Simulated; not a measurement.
# ThB6 (CaB6 type): zero-pressure volume and bulk modulus with BLYP

Aim: take the cell of ThB6 (CaB6 type) to zero pressure with BLYP, then fit an equation of state.

Method: DFT BLYP, scalar-relativistic, plane waves, PAW.

9 further runs of the same task are left out: 1 for a known fault of the program, 8 set aside as unsound or not needed.

**1. Starting point**

Symmetry: Pm-3m, No. 221, cubic system. The conventional cell has a = 4.093 Å, b = 4.093 Å, c = 4.093 Å, α = 90.00°, β = 90.00°, γ = 90.00°. Th (site symmetry m-3m) is surrounded by 24 B at 3.00 Å. B (site symmetry 4mm) has 5 B at 1.61 to 1.75 Å as nearest neighbours.

Coordinates:

```cif
data_structure
_symmetry_space_group_name_H-M 'P 1'
_symmetry_Int_Tables_number 1
_cell_length_a 4.0931
_cell_length_b 4.0931
_cell_length_c 4.0931
_cell_angle_alpha 90.000
_cell_angle_beta 90.000
_cell_angle_gamma 90.000
_cell_volume 68.57
loop_
_atom_site_label
_atom_site_type_symbol
_atom_site_fract_x
_atom_site_fract_y
_atom_site_fract_z
_atom_site_occupancy
Th1 Th 0.00000 0.00000 0.00000 1
B1 B 0.19718 0.50000 0.50000 1
B2 B 0.80282 0.50000 0.50000 1
B3 B 0.50000 0.50000 0.19718 1
B4 B 0.50000 0.50000 0.80282 1
B5 B 0.50000 0.19718 0.50000 1
B6 B 0.50000 0.80282 0.50000 1
```

At PBE, an earlier run found 2.36 GPa for this cell of 9.796 Å³/atom (6×6×6 mesh), a metal on this mesh.

**2. At the given cell**

The input, input.yaml:

```yaml
crystal:
  lattice:
    - [4.0930956571, 0.0, 0.0]
    - [0.0, 4.0930956571, 0.0]
    - [0.0, 0.0, 4.0930956571]
  atoms:
    - { symbol: Th, position: [0.0, 0.0, 0.0] }
    - { symbol: B, position: [0.1971806775, 0.5, 0.5] }
    - { symbol: B, position: [0.8028193225, 0.5, 0.5] }
    - { symbol: B, position: [0.5, 0.5, 0.1971806775] }
    - { symbol: B, position: [0.5, 0.5, 0.8028193225] }
    - { symbol: B, position: [0.5, 0.1971806775, 0.5] }
    - { symbol: B, position: [0.5, 0.8028193225, 0.5] }
basis:
  ecutwfc: 420
  ecutrho_ratio: 4
kpoints:
  mp_grid: { grid: [6, 6, 6] }
hamiltonian:
  xc: blyp
scf:
  occupations: { method: gaussian, width: 0.05 }
output:
  forces: true
  stress: true
  eigenvalues: true
relax:
  f_tol: 0.02
  max_steps: 40
```

Launch:

```bash
$ dft run input.yaml --threads 8 --pin off --max-ram 12288MiB --backend cpu --events-out ev --progress --plain --runs-dir out
```

Output, cut to the lines that bear on the results:

```text
Warning: output.stress: scf.convergence.dr2_threshold = 1e-7 eV (the SCF's general default) is looser than the 7e-10 eV advised for a printed stress (1e-10 eV for each atom of the cell: 7). What an SCF threshold leaves in a stress goes as its square root, and in the free energy as the [...]
Warning: RAYON_NUM_THREADS=8 ignored (pool sized by the plan → 8); use --threads N
[...]
Pseudopotentials: kind: paw
Pseudopotential: Th, paw, valence charge 12, recommended cutoff 420 eV (normal), Th.paw
Pseudopotential: B, paw, valence charge 3, recommended cutoff 420 eV (normal), B.paw
Functional definition: BLYP
[...]
Crystal: 7 atoms, lattice volume = 68.573 Å³
Basis set: ecut = 420 eV, 1357 PW (Γ), exchange–correlation on 60×60×60 points (8 copies of the dense FFT grid, shifted against one another)
Bands: 22, of which v1, the nominal top of the filled ones, is band 15 counted from 1 (14 counted from 0)
Symmetry: 48 space group operations
Space group: Pm-3m (ITA 221), of the structure as read, at distance tolerance 4.1e-5 Å
k-points: 20 of 216
[...]
SCF iter   1: F=—  HF=-14206.284573 eV  |F-HF|=—  |Δ(HF+E_count)|=         —  Δρ=1.21e-2  dr2=1.64e-1  ethr=1.77e-3  ⟨swp⟩=5.1  Hψ=2068  notcnv=0  defer=1
[...]
relax step   1: F+E_penalty+E_count = -14206.23493912 eV  Δ(F+E_penalty+E_count) = +0.000e0 eV  max|allowed force component| = 2.743e-2 eV/Å  Δτ_max = 0.0000 Å  (6 SCF iters, dr2 threshold 1.00e-5 eV, accepted)
[...]
relax step   2: F+E_penalty+E_count = -14206.23496270 eV  Δ(F+E_penalty+E_count) = -2.358e-5 eV  max|allowed force component| = 1.515e-2 eV/Å  Δτ_max = 0.0002 Å  (3 SCF iters, accepted)
SCF converged after 3 iterations
Free energy (F): -14206.234963 eV
[...]
E sigma→0 (E₀):  -14206.233513 eV
Entropy (-TS):   -0.002900 eV (-0.414 meV/atom)
Fermi energy:    14.910270 eV
[...]
--- Forces (eV/Å), atoms counted from 1 ---
  atom   1  Th    -0.00000000     0.00000000    -0.00000000
  atom   2  B     -0.01514984     0.00000000     0.00000000
  atom   3  B      0.01514984    -0.00000000    -0.00000000
  atom   4  B     -0.00000000    -0.00000000    -0.01514984
  atom   5  B     -0.00000000     0.00000000     0.01514984
  atom   6  B     -0.00000000    -0.01514984     0.00000000
  atom   7  B      0.00000000     0.01514984     0.00000000
[...]
--- Stress (GPa, compression-positive) ---
        7.468308       0.000000       0.000000
       -0.000000       7.468308       0.000000
        0.000000       0.000000       7.468308
  P = ⅓ Tr σ = 7.4683 GPa (74.683 kbar)
--- Band table (eV; the first three rows and the last of 20) ---
  k-point 0: bands = ["-25.3390", "-3.2959", "-3.2959", "-3.2959", "-1.1936", "6.2654", "6.9192", "6.9192", "6.9192", "7.1960", "7.1960", "12.5808", "12.5808", "12.5808", "14.1353", "14.1353", "14.1353", "15.9284", "15.9284", "16.5720", "16.9770", "16.9770"]
[...]
--- Relaxed structure (2 steps of the walk, 2 accepted, 0 SCFs on fresh bases) ---
  F+E_penalty+E_count = -14206.23496270 eV   max|allowed force component| = 1.515e-2 eV/Å
  atoms:
    - { symbol: Th, position: [-9.460200641301021e-22, -9.460200641299287e-22, -1.8920401282598537e-21] }
    - { symbol: B, position: [0.19713545550075806, 0.5, 0.5] }
    - { symbol: B, position: [0.802864544499242, 0.5, 0.5] }
    - { symbol: B, position: [0.5, 0.5, 0.19713545550075806] }
    - { symbol: B, position: [0.5, 0.5, 0.802864544499242] }
    - { symbol: B, position: [0.5, 0.19713545550075806, 0.5] }
    - { symbol: B, position: [0.5, 0.802864544499242, 0.5] }
```

It took 0.83 s on 8 threads of Arm Neoverse V2, shared host; peak memory 0.43 GiB.

Step by step:

| step | energy from step 1 (meV/atom) | largest force component (eV/Å) |
| --- | --- | --- |
| 1 | 0.0 | 0.027 |
| 2 | 0.0 | 0.015 |

Step 1 is the start. The run keeps the 48 symmetry operations that it found, so it can't reach a distortion that breaks them.

Read off: volume 9.796 Å³/atom, pressure 7.47 GPa, a metal on this mesh.

**3. Stepping to 10.284 Å³/atom**

The input, input.yaml:

```yaml
crystal:
  lattice:
    - [4.1599284618, 0.0, 0.0]
    - [0.0, 4.1599284618, 0.0]
    - [0.0, 0.0, 4.1599284618]
  atoms:
    - { symbol: Th, position: [0.0, 0.0, 0.0] }
    - { symbol: B, position: [0.1971354555, 0.5, 0.5] }
    - { symbol: B, position: [0.8028645445, 0.5, 0.5] }
    - { symbol: B, position: [0.5, 0.5, 0.1971354555] }
    - { symbol: B, position: [0.5, 0.5, 0.8028645445] }
    - { symbol: B, position: [0.5, 0.1971354555, 0.5] }
    - { symbol: B, position: [0.5, 0.8028645445, 0.5] }
basis:
  ecutwfc: 420
  ecutrho_ratio: 4
kpoints:
  mp_grid: { grid: [6, 6, 6] }
hamiltonian:
  xc: blyp
scf:
  occupations: { method: gaussian, width: 0.05 }
output:
  forces: true
  stress: true
  eigenvalues: true
relax:
  f_tol: 0.04
  max_steps: 40
```

Launch:

```bash
$ dft run input.yaml --threads 8 --pin off --max-ram 12288MiB --backend cpu --events-out ev --progress --plain --runs-dir out
```

Output, cut to the lines that bear on the results:

```text
Warning: output.stress: scf.convergence.dr2_threshold = 1e-7 eV (the SCF's general default) is looser than the 7e-10 eV advised for a printed stress (1e-10 eV for each atom of the cell: 7). What an SCF threshold leaves in a stress goes as its square root, and in the free energy as the [...]
Warning: RAYON_NUM_THREADS=8 ignored (pool sized by the plan → 8); use --threads N
[...]
[... 4 set-up lines as earlier in the session ...]
[...]
Crystal: 7 atoms, lattice volume = 71.988 Å³
Basis set: ecut = 420 eV, 1365 PW (Γ), exchange–correlation on 60×60×60 points (8 copies of the dense FFT grid, shifted against one another)
Bands: 22, of which v1, the nominal top of the filled ones, is band 15 counted from 1 (14 counted from 0)
[... 1 set-up line as earlier in the session ...]
Space group: Pm-3m (ITA 221), of the structure as read, at distance tolerance 4.2e-5 Å
k-points: 20 of 216
[...]
  atom   3  B     -0.00002838    -0.00000000     0.00000000
  atom   4  B      0.00000000     0.00000000     0.00002838
  atom   5  B     -0.00000000     0.00000000    -0.00002838
  atom   6  B     -0.00000000     0.00002838     0.00000000
  atom   7  B      0.00000000    -0.00002838     0.00000000
[...]
--- Stress (GPa, compression-positive) ---
       -2.004430       0.000000       0.000000
        0.000000      -2.004430       0.000000
        0.000000       0.000000      -2.004430
  P = ⅓ Tr σ = -2.0044 GPa (-20.044 kbar)
--- Band table (eV; the first three rows and the last of 20) ---
[... band rows left out ...]
[...]
--- Relaxed structure (3 steps of the walk, 3 accepted, 0 SCFs on fresh bases) ---
  F+E_penalty+E_count = -14206.28944467 eV   max|allowed force component| = 2.838e-5 eV/Å
  atoms:
    - { symbol: Th, position: [1.4893143097345884e-20, 2.233971464602076e-20, 3.723285774336698e-21] }
    - { symbol: B, position: [0.19754200872671568, 0.5, 0.5] }
    - { symbol: B, position: [0.8024579912732843, 0.5, 0.5] }
    - { symbol: B, position: [0.5, 0.5, 0.19754200872671568] }
    - { symbol: B, position: [0.5, 0.5, 0.8024579912732843] }
    - { symbol: B, position: [0.5, 0.19754200872671568, 0.5] }
    - { symbol: B, position: [0.5, 0.8024579912732843, 0.5] }
```

Wall time 1.1 s (8 threads of Arm Neoverse V2, shared host); peak memory 0.43 GiB.

The steps of the relaxation:

| step | energy from step 1 (meV/atom) | largest force component (eV/Å) |
| --- | --- | --- |
| 1 | 0.0 | 0.099 |
| 2 | 0.0 | 0.056 |
| 3 | -0.1 | 0.000 |

Step 1 is the start.

Result: volume 10.284 Å³/atom, pressure -2.00 GPa, a metal on this mesh.

**4. Stepping to 10.169 Å³/atom**

The input, input.yaml:

```yaml
crystal:
  lattice:
    - [4.144420465, 0.0, 0.0]
    - [0.0, 4.144420465, 0.0]
    - [0.0, 0.0, 4.144420465]
  atoms:
    - { symbol: Th, position: [0.0, 0.0, 0.0] }
    - { symbol: B, position: [0.1975420087, 0.5, 0.5] }
    - { symbol: B, position: [0.8024579913, 0.5, 0.5] }
    - { symbol: B, position: [0.5, 0.5, 0.1975420087] }
    - { symbol: B, position: [0.5, 0.5, 0.8024579913] }
    - { symbol: B, position: [0.5, 0.1975420087, 0.5] }
    - { symbol: B, position: [0.5, 0.8024579913, 0.5] }
basis:
  ecutwfc: 420
  ecutrho_ratio: 4
kpoints:
  mp_grid: { grid: [6, 6, 6] }
hamiltonian:
  xc: blyp
scf:
  occupations: { method: gaussian, width: 0.05 }
output:
  forces: true
  stress: true
  eigenvalues: true
relax:
  f_tol: 0.01
  max_steps: 40
```

Launch:

```bash
$ dft run input.yaml --threads 8 --pin off --max-ram 12288MiB --backend cpu --events-out ev --progress --plain --runs-dir out
```

Output, cut to the lines that bear on the results:

```text
Warning: output.stress: scf.convergence.dr2_threshold = 1e-7 eV (the SCF's general default) is looser than the 7e-10 eV advised for a printed stress (1e-10 eV for each atom of the cell: 7). What an SCF threshold leaves in a stress goes as its square root, and in the free energy as the [...]
Warning: RAYON_NUM_THREADS=8 ignored (pool sized by the plan → 8); use --threads N
[...]
[... 4 set-up lines as earlier in the session ...]
[...]
Crystal: 7 atoms, lattice volume = 71.185 Å³
Basis set: ecut = 420 eV, 1357 PW (Γ), exchange–correlation on 60×60×60 points (8 copies of the dense FFT grid, shifted against one another)
Bands: 22, of which v1, the nominal top of the filled ones, is band 15 counted from 1 (14 counted from 0)
[... 2 set-up lines as earlier in the session ...]
k-points: 20 of 216
[...]
  atom   3  B     -0.00004454    -0.00000000     0.00000000
  atom   4  B     -0.00000000    -0.00000000     0.00004454
  atom   5  B      0.00000000    -0.00000000    -0.00004454
  atom   6  B     -0.00000000     0.00004454     0.00000000
  atom   7  B      0.00000000    -0.00004454     0.00000000
[...]
--- Stress (GPa, compression-positive) ---
        0.027769       0.000000       0.000000
        0.000000       0.027769       0.000000
        0.000000       0.000000       0.027769
  P = ⅓ Tr σ = 0.0278 GPa (0.278 kbar)
--- Band table (eV; the first three rows and the last of 20) ---
[... band rows left out ...]
[...]
--- Relaxed structure (3 steps of the walk, 3 accepted, 0 SCFs on fresh bases) ---
  F+E_penalty+E_count = -14206.29447625 eV   max|allowed force component| = 4.454e-5 eV/Å
  atoms:
    - { symbol: Th, position: [-8.408740338602777e-21, -4.671522410334966e-21, -1.2447436176015046e-35] }
    - { symbol: B, position: [0.19742845869408168, 0.5, 0.5] }
    - { symbol: B, position: [0.8025715413059183, 0.5, 0.5] }
    - { symbol: B, position: [0.5, 0.5, 0.19742845869408168] }
    - { symbol: B, position: [0.5, 0.5, 0.8025715413059183] }
    - { symbol: B, position: [0.5, 0.19742845869408168, 0.5] }
    - { symbol: B, position: [0.5, 0.8025715413059183, 0.5] }
```

Wall time 1.1 s (8 threads of Arm Neoverse V2, shared host); peak memory 0.43 GiB.

The steps of the relaxation:

| step | energy from step 1 (meV/atom) | largest force component (eV/Å) |
| --- | --- | --- |
| 1 | 0.0 | 0.028 |
| 2 | 0.0 | 0.016 |
| 3 | 0.0 | 0.000 |

Step 1 is the start. The run keeps the 48 symmetry operations that it found, so it can't reach a distortion that breaks them.

Read off: volume 10.169 Å³/atom, pressure 0.03 GPa, metallic.

**5. Volume × 0.98 of the new zero**

The input, input.yaml:

```yaml
crystal:
  lattice:
    - [4.1166047244, 0.0, 0.0]
    - [0.0, 4.1166047244, 0.0]
    - [0.0, 0.0, 4.1166047244]
  atoms:
    - { symbol: Th, position: [0.0, 0.0, 0.0] }
    - { symbol: B, position: [0.1974284587, 0.5, 0.5] }
    - { symbol: B, position: [0.8025715413, 0.5, 0.5] }
    - { symbol: B, position: [0.5, 0.5, 0.1974284587] }
    - { symbol: B, position: [0.5, 0.5, 0.8025715413] }
    - { symbol: B, position: [0.5, 0.1974284587, 0.5] }
    - { symbol: B, position: [0.5, 0.8025715413, 0.5] }
basis:
  ecutwfc: 420
  ecutrho_ratio: 4
kpoints:
  mp_grid: { grid: [6, 6, 6] }
hamiltonian:
  xc: blyp
scf:
  occupations: { method: gaussian, width: 0.05 }
output:
  forces: true
  stress: true
  eigenvalues: true
relax:
  f_tol: 0.01
  max_steps: 40
```

Launch:

```bash
$ dft run input.yaml --threads 8 --pin off --max-ram 12288MiB --backend cpu --events-out ev --progress --plain --runs-dir out
```

Output, cut to the lines that bear on the results:

```text
Warning: output.stress: scf.convergence.dr2_threshold = 1e-7 eV (the SCF's general default) is looser than the 7e-10 eV advised for a printed stress (1e-10 eV for each atom of the cell: 7). What an SCF threshold leaves in a stress goes as its square root, and in the free energy as the [...]
Warning: RAYON_NUM_THREADS=8 ignored (pool sized by the plan → 8); use --threads N
[...]
[... 4 set-up lines as earlier in the session ...]
[...]
Crystal: 7 atoms, lattice volume = 69.762 Å³
Basis set: ecut = 420 eV, 1357 PW (Γ), exchange–correlation on 60×60×60 points (8 copies of the dense FFT grid, shifted against one another)
Bands: 22, of which v1, the nominal top of the filled ones, is band 15 counted from 1 (14 counted from 0)
[... 2 set-up lines as earlier in the session ...]
k-points: 20 of 216
[...]
  atom   3  B     -0.00048351    -0.00000000    -0.00000000
  atom   4  B     -0.00000000     0.00000000     0.00048351
  atom   5  B     -0.00000000     0.00000000    -0.00048351
  atom   6  B     -0.00000000     0.00048351     0.00000000
  atom   7  B      0.00000000    -0.00048351     0.00000000
[...]
--- Stress (GPa, compression-positive) ---
        3.914777      -0.000000       0.000000
        0.000000       3.914777       0.000000
        0.000000       0.000000       3.914777
  P = ⅓ Tr σ = 3.9148 GPa (39.148 kbar)
--- Band table (eV; the first three rows and the last of 20) ---
[... band rows left out ...]
[...]
--- Relaxed structure (3 steps of the walk, 3 accepted, 0 SCFs on fresh bases) ---
  F+E_penalty+E_count = -14206.27709893 eV   max|allowed force component| = 4.835e-4 eV/Å
  atoms:
    - { symbol: Th, position: [1.881235083401905e-20, 1.5049880667215275e-20, 9.406175417009549e-21] }
    - { symbol: B, position: [0.19723394121143117, 0.5, 0.5] }
    - { symbol: B, position: [0.8027660587885688, 0.5, 0.5] }
    - { symbol: B, position: [0.5, 0.5, 0.19723394121143117] }
    - { symbol: B, position: [0.5, 0.5, 0.8027660587885688] }
    - { symbol: B, position: [0.5, 0.19723394121143117, 0.5] }
    - { symbol: B, position: [0.5, 0.8027660587885688, 0.5] }
```

Wall time 1.1 s (8 threads of Arm Neoverse V2, shared host); peak memory 0.43 GiB.

The steps of the relaxation:

| step | energy from step 1 (meV/atom) | largest force component (eV/Å) |
| --- | --- | --- |
| 1 | 0.0 | 0.051 |
| 2 | 0.0 | 0.028 |
| 3 | 0.0 | 0.000 |

Step 1 is the start. The run keeps the 48 symmetry operations that it found, so it can't reach a distortion that breaks them.

In short: volume 9.966 Å³/atom, pressure 3.91 GPa, no gap.

**6. Volume × 1.02 of the new zero**

input.yaml, as its differences from that of step 5:

```diff
@@ -2,5 +2,5 @@
   lattice:
-    - [4.1166047244, 0.0, 0.0]
-    - [0.0, 4.1166047244, 0.0]
-    - [0.0, 0.0, 4.1166047244]
+    - [4.171867758, 0.0, 0.0]
+    - [0.0, 4.171867758, 0.0]
+    - [0.0, 0.0, 4.171867758]
   atoms:
```

Launch:

```bash
$ dft run input.yaml --threads 8 --pin off --max-ram 12288MiB --backend cpu --events-out ev --progress --plain --runs-dir out
```

Output, cut to the lines that bear on the results:

```text
Warning: output.stress: scf.convergence.dr2_threshold = 1e-7 eV (the SCF's general default) is looser than the 7e-10 eV advised for a printed stress (1e-10 eV for each atom of the cell: 7). What an SCF threshold leaves in a stress goes as its square root, and in the free energy as the [...]
Warning: RAYON_NUM_THREADS=8 ignored (pool sized by the plan → 8); use --threads N
[...]
[... 4 set-up lines as earlier in the session ...]
[...]
Crystal: 7 atoms, lattice volume = 72.609 Å³
Basis set: ecut = 420 eV, 1365 PW (Γ), exchange–correlation on 60×60×60 points (8 copies of the dense FFT grid, shifted against one another)
Bands: 22, of which v1, the nominal top of the filled ones, is band 15 counted from 1 (14 counted from 0)
[... 2 set-up lines as earlier in the session ...]
k-points: 20 of 216
[...]
  atom   3  B      0.00049139    -0.00000000     0.00000000
  atom   4  B     -0.00000000     0.00000000    -0.00049139
  atom   5  B      0.00000000     0.00000000     0.00049139
  atom   6  B     -0.00000000    -0.00049139     0.00000000
  atom   7  B      0.00000000     0.00049139     0.00000000
[...]
--- Stress (GPa, compression-positive) ---
       -3.506218       0.000000       0.000000
        0.000000      -3.506218       0.000000
        0.000000       0.000000      -3.506218
  P = ⅓ Tr σ = -3.5062 GPa (-35.062 kbar)
--- Band table (eV; the first three rows and the last of 20) ---
[... band rows left out ...]
[...]
--- Relaxed structure (3 steps of the walk, 3 accepted, 0 SCFs on fresh bases) ---
  F+E_penalty+E_count = -14206.27886015 eV   max|allowed force component| = 4.914e-4 eV/Å
  atoms:
    - { symbol: Th, position: [3.712630256406701e-21, 1.8563151282033853e-21, -1.8563151282033718e-21] }
    - { symbol: B, position: [0.19763340953657454, 0.5, 0.5] }
    - { symbol: B, position: [0.8023665904634254, 0.5, 0.5] }
    - { symbol: B, position: [0.5, 0.5, 0.19763340953657454] }
    - { symbol: B, position: [0.5, 0.5, 0.8023665904634254] }
    - { symbol: B, position: [0.5, 0.19763340953657454, 0.5] }
    - { symbol: B, position: [0.5, 0.8023665904634254, 0.5] }
```

It took 1.1 s on 8 threads of Arm Neoverse V2, shared host; peak memory 0.43 GiB.

Relaxation path:

| step | energy from step 1 (meV/atom) | largest force component (eV/Å) |
| --- | --- | --- |
| 1 | 0.0 | 0.048 |
| 2 | 0.0 | 0.028 |
| 3 | 0.0 | 0.000 |

Step 1 is the start.

Read off: volume 10.373 Å³/atom, pressure -3.51 GPa, no gap.

[end of part 1 of 2]
